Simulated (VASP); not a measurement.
A run of VASP 6.6.1 is set up as follows.

Contents of INCAR:

```
SYSTEM = Mg3Sb2
PREC = Accurate
ENCUT = 520
EDIFF = 1E-6
ISMEAR = -1
SIGMA = 0.1
LREAL = .FALSE.
LASPH = .TRUE.
NELM = 60
ALGO = Normal
ISIF = 2
LWAVE = .FALSE.
LCHARG = .FALSE.
GGA = CA
NBANDS = 16
```

File KPOINTS:

```
regular mesh
0
G
  3 3 3
  0 0 0
```

POSCAR

```
Mg3Sb2
1.0
    4.9851180000     -0.5621720000      0.3707680000
    0.4713990000      5.3834540000      0.0098630000
   -0.8708780000      0.9089310000      5.0406870000
Mg Sb
3 2
Direct
    0.5489562977      0.8900509223      0.5439683121
    1.0237172942      0.4546524606      0.6213272415
    0.0614300602      0.1204798327      0.2080637831
    0.5185085046      0.2343779837      0.9087652077
    0.3278512770      0.7069475670      0.0421628270
```

Potentials or basis: VASP PAW LDA potentials, release 64 (Mg, Sb).

The run is started by

```console
$ cat potpaw_LDA.64/Mg/POTCAR potpaw_LDA.64/Sb/POTCAR > POTCAR
$ mpirun -np 1 vasp_std > vasp.out
```

(1) Predict the pressure.

(2) Estimate the largest force.

Results:

(1) 0.0 GPa.

(2) 0.485 eV/Å.

Caveat: the k mesh is coarse (spacing up to 0.42 Å⁻¹), so the values aren't converged.

Timing: the LDA single point behind this (5 atoms in its input) took 11 s on one MPI rank of Intel Xeon 6975P-C (Granite Rapids). The host was shared with other jobs, which can slow a run.
